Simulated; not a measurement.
TePd: single point with PBE

The system is TePd.

```xyz
2
Lattice="3.6311 0.0000 0.0000 0.0000 3.6311 0.0000 0.0000 0.0000 3.6311" Properties=species:S:1:pos:R:3 pbc="T T T"
Pd    0.0329    0.0070   -0.0094
Te    1.7741    1.8213    1.8165
```

The cell comes from a database or a generator and needn't be the stable form of this composition.

The cell isn't the ideal one: atoms moved at random, drawn with an rms of 0.05 Å.

| Quantity | Value |
| --- | --- |
| Program | unnamed code |
| Task | single point |
| Functional | PBE |
| Potentials or basis | built-in PAW |
| Cutoff | 420 eV (not typed: the program's choice for these potentials) |
| k mesh | 7 × 7 × 7 |
| Occupations | fermi-dirac, width 0.05 eV |
| Spin | no spin polarisation |

```yaml
Pressure: -10.4 GPa
Largest_force: 0.071 eV/Å
Band_gap_on_the_k_mesh: none (metal or under the smearing width)
```

Forces on the atoms (eV/Å):
```
Pd   0.070  0.001 -0.009
Te  -0.070 -0.001  0.009
```

Levels at points of the mesh, in eV from the Fermi level:
```csv
k point,band 14,band 15,band 16,band 17,band 18,band 19,band 20,band 21
"(0.00, 0.00, 0.00)",-2.05,-2.04,-0.85,-0.85,-0.84,1.28,6.25,6.28
```

Run time: 6.3 s on 2 threads of Arm Neoverse V2, with other jobs on the host, peak memory 0.45 GiB.

The run has no spin-orbit coupling, so splittings on Te are missing.
